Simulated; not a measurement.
Input

```yaml
crystal:
  lattice:
    - [4.6164379912, 0.0, 0.0]
    - [-2.3082189956, 3.9979525754, 0.0]
    - [0.0, 0.0, 2.7660051024]
  atoms:
    - { symbol: Ag, position: [0.0, 1.0, 0.0] }
    - { symbol: Ag, position: [0.3333333333, 0.6666666667, 0.5] }
    - { symbol: Ag, position: [0.6666666667, 0.3333333333, 0.5] }
hamiltonian:
  xc: pbesol
  pseudopotentials:
    kind: paw
    paw:
      Ag: "pseudopotentials/Ag.paw"
basis:
  ecutwfc: 420
  fft_grid_basis: typed
kpoints:
  mp_grid: { grid: [9, 9, 13], shift: [0, 0, 0] }
magnetization:
  spin_polarized: false
scf:
  occupations: { method: fermi_dirac, width: 0.1 }
  lower_state_search: "off"
output:
  stress: true
  write_density: true
  write_potential: true
  elf: true
  volumetric_format: npy
```

Output

```
Warning: the record states the generating functional pbe (its physics header spells it `PBE`), which answers neither for hamiltonian.xc's functional nor for the pbesol family's — results may be inconsistent (PPs are generated against a specific XC)
Engine: dft, x86_64-unknown-linux-gnu
Pseudopotentials: kind: paw
Pseudopotential: Ag, paw, valence charge 19, recommended cutoff 420 eV (normal) 
Functional definition: PBEsol
  exchange = pbesol_x
  correlation = pbesol_c
Crystal: 3 atoms, lattice volume = 51.050 Å³
Basis set: ecut = 420 eV, 975 PW (Γ)
Bands: 35, of which v1, the nominal top of the filled ones, is band 29 counted from 1 (28 counted from 0)
Symmetry: 24 space group operations
Space group: P6/mmm (ITA 191), of the structure as read, at distance tolerance 3.7e-5 Å
k-points: 84 of 1053
Non-local potential: Ag, projectors of the file, l = 0: 3, l = 1: 2, l = 2: 2, l = 3: 1
PAW form: soft (Blöchl's): semilocal exchange-correlation on the pseudo side does not see the compensation charge
PAW frozen core: Ag, regenerated for the run's functional, and the local potential with it (the file was generated under x = pbe(κ = 0.804, μ = 0.2195149727645171), c = pbe(β = 0.06672455060314922))
PAW one-centre angular grid: Ag, 590 points (default); XC on 64 Gauss nodes
Initial density: superposition of atomic densities (neutral atoms: chi_scale 0, normalization atom), corrected by the library's trained network
Initial wavefunctions: pseudopotential atomic-orbital guess
Functional: x = pbesol(κ = 0.804, μ = 0.12345679012345678), c = pbesol(β = 0.046)
SCF iter   1: F=—  HF=-22566.540660 eV  |F-HF|=—  |Δ(HF+E_count)|=         —  Δρ=1.02e-2  dr2=4.87e-2  ethr=1.77e-3  ⟨swp⟩=5.4  Hψ=9868  notcnv=0  defer=33
SCF iter   2: F=—  HF=-22566.528150 eV  |F-HF|=—  |Δ(HF+E_count)|=   1.25e-2  Δρ=2.73e-3  dr2=3.42e-3  ethr=8.55e-5  ⟨swp⟩=2.7  Hψ=5507  notcnv=0  defer=37
SCF iter   3: F=—  HF=-22566.527243 eV  |F-HF|=—  |Δ(HF+E_count)|=   9.08e-4  Δρ=1.09e-3  dr2=3.19e-4  ethr=6.00e-6  ⟨swp⟩=2.2  Hψ=3802  notcnv=0  defer=37
SCF iter   4: F=—  HF=-22566.527209 eV  |F-HF|=—  |Δ(HF+E_count)|=   3.37e-5  Δρ=1.56e-4  dr2=6.84e-6  ethr=5.61e-7  ⟨swp⟩=2.8  Hψ=5416  notcnv=0  defer=37
SCF iter   5: F=—  HF=-22566.527206 eV  |F-HF|=—  |Δ(HF+E_count)|=   2.53e-6  Δρ=4.27e-5  dr2=1.17e-6  ethr=1.20e-8  ⟨swp⟩=2.0  Hψ=5033  notcnv=0  defer=37
SCF iter   6: F=—  HF=-22566.527206 eV  |F-HF|=—  |Δ(HF+E_count)|=   1.53e-7  Δρ=1.88e-5  dr2=1.42e-7  ethr=2.05e-9  ⟨swp⟩=2.2  Hψ=4117  notcnv=0  defer=37
SCF iter   7: F=-22566.527206 eV  HF=-22566.527206 eV  |F-HF|=1.82e-9  |Δ(HF+E_count)|=   2.28e-8  Δρ=3.18e-6  dr2=4.84e-9  ethr=1.75e-10  ⟨swp⟩=10.0  Hψ=16045  notcnv=0
SCF 1 converged in 7 iterations: F = -22566.527206 eV  dr2 = 4.84e-9
SCF converged after 7 iterations
Free energy (F): -22566.527206 eV
Harris-Foulkes:  -22566.527206 eV  (|F-HF|=1.82e-9)
Internal energy: -22566.499561 eV  (E = F + TS)
E sigma→0 (E₀):  -22566.513384 eV
Entropy (-TS):   -0.027645 eV (-9.215 meV/atom)
Fermi energy:    17.211155 eV
--- Per-component energies (eV) ---
  E_band       = -708.248586
  E_kinetic    = 1582.432520
  E_local      = -6599.248680  (includes V_loc(G=0)·N_el)
  E_nonlocal   = 247.623206
  E_hartree    = 2998.942512
  E_xc         = -551.178539
  E_vxc        = -703.279410  (∫ρ·V_xc dr)
  E_paw        = -11503.686764  (= ΣΔE_a)
  E_vpaw       = -1233.657556  (= ΣTr[D̂ρ^β])
  E_aug_tail   = 0.000872  (compensation charges beyond the density's cutoff)
  E_ewald      = -8742.352905
  E_core_change = 0.968217  (= ΣΔE_core)
  E_smearing   = -0.027645  (= −TS)
  E_closure    = 0.000000  (closes the sum)
  Σ components = -22566.527206   (vs F -22566.527206, Δ=0.00e0)
--- Stress (GPa, compression-positive) ---
        0.138321       0.000000       0.000000
       -0.000000       0.138321      -0.000000
       -0.000000      -0.000000      -0.248994
  P = ⅓ Tr σ = 0.0092 GPa (0.092 kbar)
--- Band table (eV; the first three rows and the last of 84) ---
  k-point 0: bands = ["-74.6742", "-74.6464", "-74.5789", "-38.2462", "-38.2462", "-38.1273", "-38.1273", "-38.0952", "-38.0642", "-38.0426", "-38.0426", "-38.0220", "9.3564", "10.8368", "11.9600", "12.1559", "12.2142", "12.2142", "12.3356", "12.3356", "12.7573", "12.7573", "13.2694", "13.2694", "13.3323", "13.3323", "14.4101", "14.4101", "21.8440", "21.8440", "21.8479", "21.8479", "22.2584", "22.5490", "29.4089"]
  k-point 1: bands = ["-74.6736", "-74.6458", "-74.5783", "-38.2454", "-38.2454", "-38.1256", "-38.1256", "-38.1032", "-38.0722", "-38.0429", "-38.0429", "-38.0304", "9.4886", "10.9415", "12.0995", "12.1530", "12.1530", "12.2565", "12.2625", "12.2625", "12.6797", "12.6797", "13.3317", "13.3317", "13.3654", "13.3654", "14.3691", "14.3691", "21.9841", "21.9841", "22.0095", "22.0095", "22.3064", "22.5944", "28.3890"]
  k-point 2: bands = ["-74.6718", "-74.6441", "-74.5766", "-38.2433", "-38.2433", "-38.1255", "-38.1206", "-38.1206", "-38.0943", "-38.0537", "-38.0441", "-38.0441", "9.8618", "11.2387", "11.9462", "11.9462", "12.0735", "12.0735", "12.4993", "12.5629", "12.6057", "12.6057", "13.3050", "13.3050", "13.5340", "13.5340", "14.2792", "14.2792", "22.3682", "22.3682", "22.4627", "22.4791", "22.4791", "22.7333", "26.3501"]
  k-point 83: bands = ["-74.6495", "-74.6495", "-74.5687", "-38.2608", "-38.2205", "-38.2205", "-38.1609", "-38.1609", "-38.1524", "-38.0737", "-38.0534", "-38.0534", "10.8327", "11.5943", "11.6417", "11.6417", "11.9514", "11.9514", "12.4147", "12.4147", "13.0781", "13.0781", "13.2520", "14.3335", "14.4148", "14.6280", "14.6280", "17.9371", "19.3343", "19.3343", "21.6210", "21.6210", "22.2302", "28.7054", "29.2685"]
```

Launched by

```sh
dft run input.yaml --threads 2 --pin off --max-ram 5120MiB --backend cpu --events-out ev --progress --plain --runs-dir out
```

On 2 threads of Intel(R) Xeon(R) Platinum 8375C CPU @ 2.90GHz (Ice Lake) (shared host) this took about 3.5 s of wall time and 6.7 s of CPU time.
